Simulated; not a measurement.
Method: DFT PBE, scalar-relativistic, plane waves, PAW, and for the lanthanide a 4f-in-core norm-conserving potential. All cells share a 660 eV cutoff and Γ-centred k meshes spaced at most about 0.3 Å⁻¹ (about 0.25 or finer for metals, 2π included). No spin polarisation.

All energies are static (0 K, no zero-point motion).

Compare these two cells of NdGa₂, each relaxed at this level.

A.

```
Nd Ga
1.0
     4.27824    0.00000    0.00000
    -2.13912    3.70506    0.00000
     0.00000    0.00000    4.27424
Nd Ga
1 2
Direct
  0.00000 0.00000 0.00000
  0.33333 0.66667 0.50000
  0.66667 0.33333 0.50000
```

B.

```
Nd Ga
1.0
     0.00000    3.98025    3.98025
     3.98025    0.00000    3.98025
     3.98025    3.98025    0.00000
Nd Ga
2 4
Cartesian
  0.0000 0.0000 0.0000
  1.9901 1.9901 1.9901
  4.9753 4.9753 4.9753
  4.9753 2.9852 2.9852
  2.9852 2.9852 4.9753
  2.9852 4.9753 2.9852
```

Question: Which form is favoured at zero pressure, and by what margin per atom?

Answer: A is lower, by 122 meV/atom. A has the AlB2 type, space group P6/mmm (No. 191), 22.6 Å³/atom and no gap on its mesh; B has the cubic Laves (C15) type, space group Fd-3m (No. 227), 21.0 Å³/atom and no gap. Counting all near atoms (those within 1.25 times the shortest distance at each site; a plus sign parts nearer from farther groups), A has Nd 12, Ga 3 and B has Nd 16, Ga 6+6. The lower one is the more open, so pressure narrows the difference. In A, around Nd lie 12 Ga at 3.27 Å and 8 Nd at 4.27–4.28 Å; around Ga lie 3 Ga at 2.47 Å and 6 Nd at 3.27 Å. In B, Nd is surrounded by 12 Ga at 3.30 Å and 4 Nd at 3.45 Å; Ga is surrounded by 6 Ga at 2.81 Å and 6 Nd at 3.30 Å. Origin: A, reached from a cell as deposited in COD, among other starts; B, invented.

Cells relaxed within their symmetry can be saddle points.

The lanthanide is trivalent by construction, without f bands, f moments or other valences.
